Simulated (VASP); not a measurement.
MoSe2, 6 atoms in the cell. The structure is cubic, space group Fm-3m (No. 225). The conventional cell has a = 6.303 Å, b = 6.303 Å, c = 6.303 Å, α = 90.00°, β = 90.00°, γ = 90.00°. Mo (site symmetry m-3m) has 8 Se at 2.73 Å as nearest neighbours. Se (site symmetry -43m) has 4 Mo at 2.73 Å as nearest neighbours. Measurements of this composition are mostly on another form, of space group No. 194.

| Property | Result |
| --- | --- |
| Program | VASP 6.6.1 |
| Task | single point |
| Functional | PBEsol |
| Potentials or basis | VASP PAW PBE potentials, release 64 (Mo_sv, Se) |
| Cutoff | 520 eV |
| k mesh | 5 × 5 × 5 |
| Occupations | gaussian, width 0.05 eV |
| Spin | collinear spin, antiferromagnetic start |
| Starting moments | [1.0, -1.0, 0.0, 0.0, 0.0, 0.0] μB |
| Hubbard terms | Mo d U = 4 eV |
| Supercell matrix | [0, 1, 1, 1, 0, 1, 1, 1, 0] |
| Further INCAR settings | ALGO = Fast; EDIFF = 1e-07; NBANDS = 39 |

Potentials or basis: VASP PAW PBE potentials, release 64 (Mo_sv, Se).

Run with:

```bash
$ cat potpaw_PBE.64/Mo_sv/POTCAR potpaw_PBE.64/Se/POTCAR > POTCAR
$ mpirun -np 1 vasp_std > vasp.out
```

Hardware: 1 thread of Intel(R) Xeon(R) 6975P-C (Granite Rapids), with other jobs on the host.

**Question.** How long does it take, and how much memory?

**Answer.** It took 5.1 min on 1 thread of Intel(R) Xeon(R) 6975P-C (Granite Rapids), on a shared host, peak memory 0.7 GiB. Counts: scf iterations 19, k points 19.
